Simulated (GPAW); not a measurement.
The system is AlCl.

```
Al Cl
1.0
     0.00000    2.84863    2.84863
     2.84863    0.00000    2.84863
     2.84863    2.84863    0.00000
Al Cl
1 1
Direct
  0.50000 0.50000 0.50000
  0.00000 0.00000 0.00000
```

The cell was built by a generator and needn't be a form met in nature.

| Quantity | Value |
| --- | --- |
| Program | GPAW 26.7.0 |
| Task | relaxation of cell and atoms |
| Functional | PBEsol |
| Potentials or basis | PAW data sets generated in the run's folder for this functional |
| Cutoff | 600 eV |
| Basis | pw |
| k mesh | 8 × 8 × 8 |
| Occupations | fermi-dirac, width 0.05 eV |
| Spin | no spin polarisation |

At the start: pressure 3.3 GPa; volume 23.12 Å³/atom.

Question: Where does the relaxation end?

Answer: Over 4 steps the energy falls by 27.2 meV/atom and the volume is 25.87 Å³/atom (+11.9 %); space group Fm-3m (No. 225, to 0.05 Å).

The path:
| step | energy change (eV) | largest force (eV/Å) | pressure (GPa) | volume (Å³) |
| --- | --- | --- | --- | --- |
| 1 | 0.0000 | 0.0000 | 3.33 | 46.23 |
| 2 | -0.0096 | 0.0000 | 2.96 | 46.71 |
| 3 | -0.0537 | 0.0000 | 0.27 | 51.22 |
| 4 | -0.0544 | 0.0000 | 0.05 | 51.75 |

Final structure:
```yaml
crystal:
  lattice:
    - [0.00000, 2.95773, 2.95773]
    - [2.95773, 0.00000, 2.95773]
    - [2.95773, 2.95773, 0.00000]
  atoms:
    - { symbol: Al, position: [0.50000, 0.50000, 0.50000] }
    - { symbol: Cl, position: [0.00000, 0.00000, 0.00000] }
```

Caveat: the real-space grid changes only in steps as the cell moves.

The PBEsol cell relaxation behind this (2 atoms in its input) needed 54 s of wall time on one thread of Arm Neoverse V1. The host was shared, so the time is rough.
